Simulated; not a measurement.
# CoSi2/AlP/NiSi2: conductance against the thickness of the layer, part 4 of 6

Aim: the conductance of CoSi2/AlP/NiSi2 junctions as the barrier thickens. The lower electrode is CoSi2 fluorite(111) turned by 180 degrees (type B), the upper one NiSi2 fluorite(111); the barrier is AlP zinc blende(111) (whole bilayers). In the first transport cell, after relaxation, the nearest pair of electrode and barrier is Si–P at 2.30 Å, along the normal, at the lower face and Si–Al at 2.50 Å, along the normal, at the upper one. All share a net of side 3.79 Å, which strains the lower electrode by +0.0 %, the upper one by -1.3 % and the barrier by -2.7 %, against typed lattice constants near PBE's. The first steps treat the bulk electrodes alone.

PBE DFT, plane waves, PAW files (the session's first sound run).

So far, transmission at the Fermi level (a spin, zone mean): step 5 (T(E) of the junction) 0.0243. Also channels of the lower lead: step 5 1.27.

## (6) Conductance on a fine mesh, atomic planes in the barrier 4, gap between the electrodes 8.86 Å

Level of this step: PBE DFT, plane waves, PAW files; ballistic transmission by layer matching between semi-infinite leads.

System of this step: CoSi2/AlP/NiSi2. The cell holds 55 atoms: 9 Co, 34 Si, 2 P, 2 Al and 8 Ni. Its edges and angles: a = 3.790 Å, b = 3.790 Å, c = 74.054 Å, α = 90.0°, β = 90.0°, γ = 120.0°. Regions: left electrode, 26 atoms (9 Co and 17 Si); barrier, 4 atoms (2 P and 2 Al); right electrode, 25 atoms (17 Si and 8 Ni). Vacuum lies along c.

The conductance needs T(E) within ten thermal energies of the Fermi level, on steps under 1.5 kT, and a finer mesh (24×24), since the current can rest on few wavevectors.

File input.yaml:

```yaml
crystal:
  lattice:
    - [3.79, 0.0, 0.0]
    - [-1.895, 3.2822362803, 0.0]
    - [0.0, 0.0, 74.0539532642]
  atoms:
    - { symbol: Co, position: [0.33333333, 0.66666667, 0.0945256761] }
    - { symbol: Si, position: [0.0, 0.0, 0.1049373095] }
    - { symbol: Si, position: [0.33333333, 0.66666667, 0.1258624994] }
    - { symbol: Co, position: [0.0, 0.0, 0.1362741328] }
    - { symbol: Si, position: [0.66666667, 0.33333333, 0.1466857663] }
    - { symbol: Si, position: [0.0, 0.0, 0.1676109562] }
    - { symbol: Co, position: [0.66666667, 0.33333333, 0.1780225896] }
    - { symbol: Si, position: [0.33333333, 0.66666667, 0.188434223] }
    - { symbol: Si, position: [0.66666667, 0.33333333, 0.2093594129] }
    - { symbol: Co, position: [0.33333333, 0.66666667, 0.2197710463] }
    - { symbol: Si, position: [0.0, 0.0, 0.2301826797] }
    - { symbol: Si, position: [0.33333333, 0.66666667, 0.2511078697] }
    - { symbol: Co, position: [0.0, 0.0, 0.2615195031] }
    - { symbol: Si, position: [0.66666667, 0.33333333, 0.2719311365] }
    - { symbol: Si, position: [0.0, 0.0, 0.2928563264] }
    - { symbol: Co, position: [0.66666667, 0.33333333, 0.3032679598] }
    - { symbol: Si, position: [0.33333333, 0.66666667, 0.3136795932] }
    - { symbol: Si, position: [0.66666667, 0.33333333, 0.3346047831] }
    - { symbol: Co, position: [0.33333333, 0.66666667, 0.3450164166] }
    - { symbol: Si, position: [0.0, 0.0, 0.35542805] }
    - { symbol: Si, position: [0.33333333, 0.66666667, 0.3763532399] }
    - { symbol: Co, position: [0.0, 0.0, 0.3867648733] }
    - { symbol: Si, position: [0.66666667, 0.33333333, 0.3971765067] }
    - { symbol: Si, position: [0.0, 0.0, 0.4181016966] }
    - { symbol: Co, position: [0.66666667, 0.33333333, 0.42851333] }
    - { symbol: Si, position: [0.33333333, 0.66666667, 0.4410643418] }
    - { symbol: P, position: [0.33333333, 0.66666667, 0.4720649656] }
    - { symbol: Al, position: [0.66666667, 0.33333333, 0.4834712786] }
    - { symbol: P, position: [0.66666667, 0.33333333, 0.5155554335] }
    - { symbol: Al, position: [0.0, 0.0, 0.526937041] }
    - { symbol: Si, position: [0.0, 0.0, 0.5606431887] }
    - { symbol: Ni, position: [0.33333333, 0.66666667, 0.571788465] }
    - { symbol: Si, position: [0.66666667, 0.33333333, 0.5829171929] }
    - { symbol: Si, position: [0.33333333, 0.66666667, 0.6037615603] }
    - { symbol: Ni, position: [0.66666667, 0.33333333, 0.6148902883] }
    - { symbol: Si, position: [0.0, 0.0, 0.6260190163] }
    - { symbol: Si, position: [0.66666667, 0.33333333, 0.6468633837] }
    - { symbol: Ni, position: [0.0, 0.0, 0.6579921117] }
    - { symbol: Si, position: [0.33333333, 0.66666667, 0.6691208397] }
    - { symbol: Si, position: [0.0, 0.0, 0.6899652071] }
    - { symbol: Ni, position: [0.33333333, 0.66666667, 0.701093935] }
    - { symbol: Si, position: [0.66666667, 0.33333333, 0.712222663] }
    - { symbol: Si, position: [0.33333333, 0.66666667, 0.7330670304] }
    - { symbol: Ni, position: [0.66666667, 0.33333333, 0.7441957584] }
    - { symbol: Si, position: [0.0, 0.0, 0.7553244864] }
    - { symbol: Si, position: [0.66666667, 0.33333333, 0.7761688538] }
    - { symbol: Ni, position: [0.0, 0.0, 0.7872975818] }
    - { symbol: Si, position: [0.33333333, 0.66666667, 0.7984263098] }
    - { symbol: Si, position: [0.0, 0.0, 0.8192706772] }
    - { symbol: Ni, position: [0.33333333, 0.66666667, 0.8303994051] }
    - { symbol: Si, position: [0.66666667, 0.33333333, 0.8415281331] }
    - { symbol: Si, position: [0.33333333, 0.66666667, 0.8623725005] }
    - { symbol: Ni, position: [0.66666667, 0.33333333, 0.8735012285] }
    - { symbol: Si, position: [0.0, 0.0, 0.8846299565] }
    - { symbol: Si, position: [0.66666667, 0.33333333, 0.9054743239] }
kpoints:
  mp_grid: { grid: [8, 8, 1] }
scf:
  occupations: { method: fermi_dirac, width: 0.1 }
  max_iter: 150
hamiltonian:
  xc: pbe
output:
  transmission:
    kmesh: [24, 24]
    e_range: [-0.26, 0.27]
    de: 0.0375
    leads: [[11, 14], [41, 44]]
```

Launch:

```bash
$ dft run input.yaml --threads 8 --pin off --max-ram 24576MiB --backend cpu --events-out ev --progress --plain --runs-dir out
```

Numbers of over 12 decimals in the logs are rounded to 6 here.

The log of the run:

```text
[...]
Crystal: 55 atoms, lattice volume = 921.207 Å³
Basis set: ecut = 420 eV, 18043 PW (Γ)
Bands: 280, of which v1, the nominal top of the filled ones, is band 225 counted from 1 (224 counted from 0)
Symmetry: 6 space group operations
[...]
k-points: 10 of 64 (time reversal used)
[...]
SCF iter   1: F=—  HF=-117075.887544 eV  |F-HF|=—  |Δ(HF+E_count)|=         —  Δρ=1.27e-2  dr2=5.19e1  ethr=1.77e-3  ⟨swp⟩=9.1  Hψ=14429  notcnv=0  defer=114
[...]
SCF iter  12: F=-117075.618906 eV  HF=-117075.618906 eV  |F-HF|=4.62e-8  |Δ(HF+E_count)|=   2.73e-7  Δρ=1.97e-6  dr2=6.37e-8  ethr=2.23e-11  ⟨swp⟩=20.6  Hψ=13488  notcnv=0
SCF 1 converged in 12 iterations: F = -117075.618906 eV  dr2 = 6.37e-8
[...]
transmission: 320 of 3172 steps passed
transmission: 640 of 3172 steps passed
[...]
transmission: 3172 of 3172 steps passed
SCF converged after 12 iterations
Free energy (F): -117075.618906 eV
[...]
Internal energy: -117074.949184 eV  (E = F + TS)
E sigma→0 (E₀):  -117075.284045 eV
Entropy (-TS):   -0.669722 eV (-12.177 meV/atom)
Fermi energy:    8.990738 eV
[...]
--- Band table (eV; the first three rows and the last of 10) ---
  k-point 0: bands = [... 221 lower, 10.3065, 10.3572, 10.5456, 10.5456, 10.6324, 10.7257, 10.7257, 10.8646, ... 51 higher]
  k-point 1: bands = [... 221 lower, 9.8982, 10.0081, 10.0312, 10.0511, 10.1373, 10.2493, 10.2704, 10.4049, ... 51 higher]
  k-point 2: bands = [... 221 lower, 9.0448, 9.1204, 9.1934, 9.2312, 9.3766, 9.5482, 9.5978, 9.6062, ... 51 higher]
  k-point 9: bands = [... 221 lower, 8.1382, 8.2798, 8.3268, 8.3959, 8.4397, 8.4710, 8.5055, 8.5929, ... 51 higher]
--- Transmission ---
  basis      : 109 plane waves across, 52 finite elements along
  points     : 61, standing for a mesh of 24 x 24
  filling    : by the input's occupations and mesh, since the crystals that have channels conduct as metals do. If one of these is a semiconductor, that mesh has misplaced its level
[...]
filled         : 14.6 meV over the level at which it is neutral
    channels       : 1.286458e0 a spin
    conductance    : 8.0797e14 S/m² at 300 K; may be off by some 0.0 % by where its bands' edges are placed, 3.8 % from the k-mesh, 1.1 % from the distance to neutral
    slowest decay  : 0.0204 /Å at (0.2917, 0.2500)
[...]
filled         : 21.9 meV under the level at which it is neutral
    channels       : 1.039931e0 a spin
[...]
slowest decay  : 0.0505 /Å at (0.3750, 0.2083)
  junction   : crystal 0 to crystal 1, 20.91 to 53.51 Å
    transmission   : 6.206122e-2 a spin
    conductance    : 3.8992e13 S/m² at 300 K (4.3514e13 on every other point, 3.9249e13 on every other energy)
    error estimate : 0.7 % from the energy spacing and 0.8 % from band edges of the leads and from resonances (wavevectors taken as independent; lower de), 15.0 % from the k-mesh, 10.5 % from the steps of its leads' Hamiltonians or their offsets (lay more layers), 2.2 % from the distance to neutral
    resistance     : 2.4276e-2 Ω µm² beyond half of each lead's own
```

Wall time 3.5 min (8 threads of Arm Neoverse V2, shared host); peak memory 9.1 GiB.

This step gave:

```yaml
free_energy: -117075.6189 eV
fermi_energy: 8.991 eV
transmission_at_the_fermi_level_a_spin_zone_mean: 0.06206
channels_of_the_lower_lead: 1.286
channels_of_the_upper_lead: 1.040
ballistic_conductance_of_the_lower_lead: 8.08e14 S/m²
ballistic_conductance_of_the_upper_lead: 6.67e14 S/m²
junction_conductance: 3.90e13 S/m²
error_estimates_by_source_in_the_log_s_order: 0.7, 0.8, 15, 10.5, 2.2 %
resistance_area_product_beyond_the_leads: 0.02428 Ω um²
```

One spin. Transmission, zone mean against energy, zero at the Fermi level:

| energy (eV) | transmission, zone mean |
| --- | --- |
| -0.260 | 0.0590 |
| -0.223 | 0.0670 |
| -0.185 | 0.0609 |
| -0.147 | 0.0748 |
| -0.110 | 0.0799 |
| -0.072 | 0.0650 |
| -0.035 | 0.0643 |
| 0.003 | 0.0621 |
| 0.040 | 0.0555 |
| 0.077 | 0.0615 |
| 0.115 | 0.0693 |
| 0.152 | 0.0775 |
| 0.190 | 0.0773 |
| 0.228 | 0.0718 |
| 0.265 | 0.0669 |

One spin. Open channels, zone mean against energy, zero at the Fermi level:

| energy (eV) | lower lead | upper lead |
| --- | --- | --- |
| -0.260 | 1.54 | 0.821 |
| -0.223 | 1.54 | 0.832 |
| -0.185 | 1.49 | 0.852 |
| -0.147 | 1.44 | 0.946 |
| -0.110 | 1.40 | 0.998 |
| -0.072 | 1.38 | 1.01 |
| -0.035 | 1.32 | 1.11 |
| 0.003 | 1.29 | 1.04 |
| 0.040 | 1.26 | 1.07 |
| 0.077 | 1.21 | 1.13 |
| 0.115 | 1.21 | 1.15 |
| 0.152 | 1.20 | 1.25 |
| 0.190 | 1.16 | 1.27 |
| 0.228 | 1.14 | 1.31 |
| 0.265 | 1.09 | 1.33 |

Transmission over k1 and k2. At 0.0025 eV from the Fermi level.

Ten even steps from '0' (0.000) to '9' (0.554):
```
000000000000000000000000
002000000000200000000000
000010000001000000000000
000151000001510000000000
000011000000110000000000
000000011311000000000000
000000135115310000000000
000000154494451000000000
000000314566541300000000
000000119665669110000000
000110154650056451011000
002051034560006543015020
000011015465005645101100
000000001196656691100000
000000000314566541300000
000000000015449445100000
000000000001351153100000
000000000000011311000000
000000000001100000011000
000000000001510000015100
000000000000010000001000
000000000000200000000020
000000000000000000000000
000000000000000000000000
```
Columns: k1 (b1) from -0.5 to 0.458; rows upwards: k2 (b2) from -0.5 to 0.458.

G = 3.9e13 S/m² (1/G = 0.0256 Ω µm²). The largest error estimate is 15 %, from the mesh across the current. In the worse lead the potential repeats within 8.2 meV, which the program lets pass, though it still puts 10 % of error on the junction's conductance through them. By hand, Landauer's formula with T at one energy: G = (e²/h) ΣT / A = 3.874e-5 S × 0.124 / 12.44 Å² = 3.9e13 S/m², with T summed over both spins. The printed value averages T over the Fermi window and is 1.0 times this.

## (7) Conductance, 57 atoms

System of this step: CoSi2/AlP/NiSi2. The cell holds 57 atoms: 9 Co, 34 Si, 3 P, 3 Al and 8 Ni. Its edges and angles: a = 3.790 Å, b = 3.790 Å, c = 77.282 Å, α = 90.0°, β = 90.0°, γ = 120.0°. Regions: left electrode, 26 atoms (9 Co and 17 Si); barrier, 6 atoms (3 P and 3 Al); right electrode, 25 atoms (17 Si and 8 Ni). Vacuum lies along c.

Barrier layers are added or taken out in the middle, and the relaxed faces stay.

File input.yaml:

```yaml
crystal:
  lattice:
    - [3.79, 0.0, 0.0]
    - [-1.895, 3.2822362803, 0.0]
    - [0.0, 0.0, 77.2818250236]
  atoms:
    - { symbol: Co, position: [0.33333333, 0.66666667, 0.0905775711] }
    - { symbol: Si, position: [0.0, 0.0, 0.1005543362] }
    - { symbol: Si, position: [0.33333333, 0.66666667, 0.1206055324] }
    - { symbol: Co, position: [0.0, 0.0, 0.1305822975] }
    - { symbol: Si, position: [0.66666667, 0.33333333, 0.1405590626] }
    - { symbol: Si, position: [0.0, 0.0, 0.1606102588] }
    - { symbol: Co, position: [0.66666667, 0.33333333, 0.1705870239] }
    - { symbol: Si, position: [0.33333333, 0.66666667, 0.1805637889] }
    - { symbol: Si, position: [0.66666667, 0.33333333, 0.2006149851] }
    - { symbol: Co, position: [0.33333333, 0.66666667, 0.2105917502] }
    - { symbol: Si, position: [0.0, 0.0, 0.2205685153] }
    - { symbol: Si, position: [0.33333333, 0.66666667, 0.2406197115] }
    - { symbol: Co, position: [0.0, 0.0, 0.2505964766] }
    - { symbol: Si, position: [0.66666667, 0.33333333, 0.2605732417] }
    - { symbol: Si, position: [0.0, 0.0, 0.2806244379] }
    - { symbol: Co, position: [0.66666667, 0.33333333, 0.290601203] }
    - { symbol: Si, position: [0.33333333, 0.66666667, 0.3005779681] }
    - { symbol: Si, position: [0.66666667, 0.33333333, 0.3206291643] }
    - { symbol: Co, position: [0.33333333, 0.66666667, 0.3306059294] }
    - { symbol: Si, position: [0.0, 0.0, 0.3405826945] }
    - { symbol: Si, position: [0.33333333, 0.66666667, 0.3606338907] }
    - { symbol: Co, position: [0.0, 0.0, 0.3706106558] }
    - { symbol: Si, position: [0.66666667, 0.33333333, 0.3805874209] }
    - { symbol: Si, position: [0.0, 0.0, 0.4006386171] }
    - { symbol: Co, position: [0.66666667, 0.33333333, 0.4106153822] }
    - { symbol: Si, position: [0.33333333, 0.66666667, 0.422642169] }
    - { symbol: P, position: [0.33333333, 0.66666667, 0.452347973] }
    - { symbol: Al, position: [0.66666667, 0.33333333, 0.4632778724] }
    - { symbol: P, position: [0.66666667, 0.33333333, 0.494021951] }
    - { symbol: Al, position: [0.0, 0.0, 0.5049986118] }
    - { symbol: P, position: [0.0, 0.0, 0.5357894915] }
    - { symbol: Al, position: [0.33333333, 0.66666667, 0.5466957173] }
    - { symbol: Si, position: [0.33333333, 0.66666667, 0.5789940421] }
    - { symbol: Ni, position: [0.66666667, 0.33333333, 0.5896738076] }
    - { symbol: Si, position: [0.0, 0.0, 0.600337716] }
    - { symbol: Si, position: [0.66666667, 0.33333333, 0.6203114654] }
    - { symbol: Ni, position: [0.0, 0.0, 0.6309753738] }
    - { symbol: Si, position: [0.33333333, 0.66666667, 0.6416392822] }
    - { symbol: Si, position: [0.0, 0.0, 0.6616130316] }
    - { symbol: Ni, position: [0.33333333, 0.66666667, 0.67227694] }
    - { symbol: Si, position: [0.66666667, 0.33333333, 0.6829408484] }
    - { symbol: Si, position: [0.33333333, 0.66666667, 0.7029145979] }
    - { symbol: Ni, position: [0.66666667, 0.33333333, 0.7135785062] }
    - { symbol: Si, position: [0.0, 0.0, 0.7242424146] }
    - { symbol: Si, position: [0.66666667, 0.33333333, 0.7442161641] }
    - { symbol: Ni, position: [0.0, 0.0, 0.7548800724] }
    - { symbol: Si, position: [0.33333333, 0.66666667, 0.7655439808] }
    - { symbol: Si, position: [0.0, 0.0, 0.7855177303] }
    - { symbol: Ni, position: [0.33333333, 0.66666667, 0.7961816387] }
    - { symbol: Si, position: [0.66666667, 0.33333333, 0.806845547] }
    - { symbol: Si, position: [0.33333333, 0.66666667, 0.8268192965] }
    - { symbol: Ni, position: [0.66666667, 0.33333333, 0.8374832049] }
    - { symbol: Si, position: [0.0, 0.0, 0.8481471132] }
    - { symbol: Si, position: [0.66666667, 0.33333333, 0.8681208627] }
    - { symbol: Ni, position: [0.0, 0.0, 0.8787847711] }
    - { symbol: Si, position: [0.33333333, 0.66666667, 0.8894486795] }
    - { symbol: Si, position: [0.0, 0.0, 0.9094224289] }
kpoints:
  mp_grid: { grid: [8, 8, 1] }
scf:
  occupations: { method: fermi_dirac, width: 0.1 }
  max_iter: 150
hamiltonian:
  xc: pbe
output:
  transmission:
    kmesh: [24, 24]
    e_range: [-0.26, 0.27]
    de: 0.0375
    leads: [[11, 14], [43, 46]]
```

The log of the run:

```text
[...]
Crystal: 57 atoms, lattice volume = 961.361 Å³
Basis set: ecut = 420 eV, 18847 PW (Γ)
Bands: 286, of which v1, the nominal top of the filled ones, is band 229 counted from 1 (228 counted from 0)
Symmetry: 6 space group operations
[...]
k-points: 10 of 64 (time reversal used)
[...]
SCF iter   1: F=—  HF=-118370.307839 eV  |F-HF|=—  |Δ(HF+E_count)|=         —  Δρ=1.25e-2  dr2=5.96e1  ethr=1.77e-3  ⟨swp⟩=9.0  Hψ=14683  notcnv=0  defer=116
[...]
SCF iter  12: F=-118370.021486 eV  HF=-118370.021486 eV  |F-HF|=7.31e-8  |Δ(HF+E_count)|=   2.02e-7  Δρ=3.14e-6  dr2=8.64e-8  ethr=2.19e-11  ⟨swp⟩=19.9  Hψ=14270  notcnv=0
SCF 1 converged in 12 iterations: F = -118370.021486 eV  dr2 = 8.64e-8
[...]
transmission: 344 of 3416 steps passed
transmission: 688 of 3416 steps passed
[...]
transmission: 3416 of 3416 steps passed
SCF converged after 12 iterations
Free energy (F): -118370.021486 eV
[...]
Internal energy: -118369.350484 eV  (E = F + TS)
E sigma→0 (E₀):  -118369.685985 eV
Entropy (-TS):   -0.671002 eV (-11.772 meV/atom)
Fermi energy:    8.864824 eV
[...]
--- Band table (eV; the first three rows and the last of 10) ---
  k-point 0: bands = [... 225 lower, 10.1800, 10.2307, 10.4198, 10.4198, 10.5058, 10.5997, 10.5997, 10.7393, ... 53 higher]
  k-point 1: bands = [... 225 lower, 9.7679, 9.8830, 9.9041, 9.9252, 10.0082, 10.1241, 10.1403, 10.2779, ... 53 higher]
  k-point 2: bands = [... 225 lower, 8.9202, 8.9937, 9.0664, 9.1051, 9.2520, 9.4348, 9.4582, 9.4802, ... 53 higher]
  k-point 9: bands = [... 225 lower, 8.0118, 8.1536, 8.2011, 8.2698, 8.3136, 8.3449, 8.3795, 8.4673, ... 53 higher]
--- Transmission ---
  basis      : 109 plane waves across, 56 finite elements along
  points     : 61, standing for a mesh of 24 x 24
[...]
filled         : 14.7 meV over the level at which it is neutral
    channels       : 1.286458e0 a spin
[...]
slowest decay  : 0.0208 /Å at (0.2917, 0.2500)
[...]
filled         : 22.1 meV under the level at which it is neutral
    channels       : 1.050347e0 a spin
[...]
slowest decay  : 0.0507 /Å at (0.3750, 0.2083)
  junction   : crystal 0 to crystal 1, 20.91 to 56.74 Å
    transmission   : 1.846626e-2 a spin
[...]
resistance     : 8.5710e-2 Ω µm² beyond half of each lead's own
```

Elapsed: 4.2 min, on 8 threads; peak memory 9.4 GiB.

Numbers from this step:

```yaml
free_energy: -118370.0215 eV
fermi_energy: 8.865 eV
transmission_at_the_fermi_level_a_spin_zone_mean: 0.01847
channels_of_the_upper_lead: 1.050
junction_conductance: 1.15e13 S/m²
error_estimates_by_source_in_the_log_s_order: 1.2, 0.6, 15.5, 10.3, 0.8 %
resistance_area_product_beyond_the_leads: 0.08571 Ω um²
```

One spin. Transmission, zone mean against energy, zero at the Fermi level:

| energy (eV) | transmission, zone mean |
| --- | --- |
| -0.260 | 0.0175 |
| -0.223 | 0.0227 |
| -0.185 | 0.0177 |
| -0.147 | 0.0208 |
| -0.110 | 0.0212 |
| -0.072 | 0.0179 |
| -0.035 | 0.0184 |
| 0.003 | 0.0185 |
| 0.040 | 0.0170 |
| 0.077 | 0.0192 |
| 0.115 | 0.0210 |
| 0.152 | 0.0226 |
| 0.190 | 0.0198 |
| 0.228 | 0.0190 |
| 0.265 | 0.0188 |

One spin. The open channels, zone mean by energy, zero at the Fermi level:

| energy (eV) | lower lead | upper lead |
| --- | --- | --- |
| -0.260 | 1.54 | 0.821 |
| -0.223 | 1.54 | 0.832 |
| -0.185 | 1.49 | 0.852 |
| -0.147 | 1.44 | 0.946 |
| -0.110 | 1.40 | 0.998 |
| -0.072 | 1.38 | 1.01 |
| -0.035 | 1.32 | 1.11 |
| 0.003 | 1.29 | 1.05 |
| 0.040 | 1.26 | 1.07 |
| 0.077 | 1.21 | 1.13 |
| 0.115 | 1.21 | 1.15 |
| 0.152 | 1.20 | 1.25 |
| 0.190 | 1.16 | 1.27 |
| 0.228 | 1.14 | 1.31 |
| 0.265 | 1.09 | 1.33 |

Transmission over k1 and k2. At 0.0025 eV from the Fermi level.

Ten even steps from '0' (0.000) to '9' (0.178):
```
000100000010000000000000
003100000001300000000000
011000000000011000000000
000012000002100000000000
000021000000120000000000
000000001210000000000000
000000024114200000000000
000000143393341000000000
000000213466431200000000
010000119676769110000100
001020043660066340020100
003011023470007432011030
000102004366006634002010
000100001196767691100001
000000000213466431200000
000000000014339334100000
000000000000241142000000
000000000000001210000000
000000000002100000012000
000000000000120000021000
000000000011000000000011
000000000000310000000130
000000000000001000000100
000000000000000000000000
```
Columns: k1 (b1) from -0.5 to 0.458; rows upwards: k2 (b2) from -0.5 to 0.458.

G = 1.1e13 S/m² (1/G = 0.0871 Ω µm²), 0.29 times the step before of this kind. The largest error estimate is 16 %, from the mesh across the current. In the worse lead the potential repeats within 8.2 meV, which the program lets pass, though it still puts 10 % of error on the junction's conductance through them.

(Continued in part 5 of 6.)

[Logs are printed without paths, hosts, clocks, repeated set-up lines and the standing remarks that a program may print on its own settings, such as how far it seeks lower states.]

[Hosts, paths, dates, database ids (printed as entryN), source tags and the programs' standing remarks are cut or masked in the printed files.]
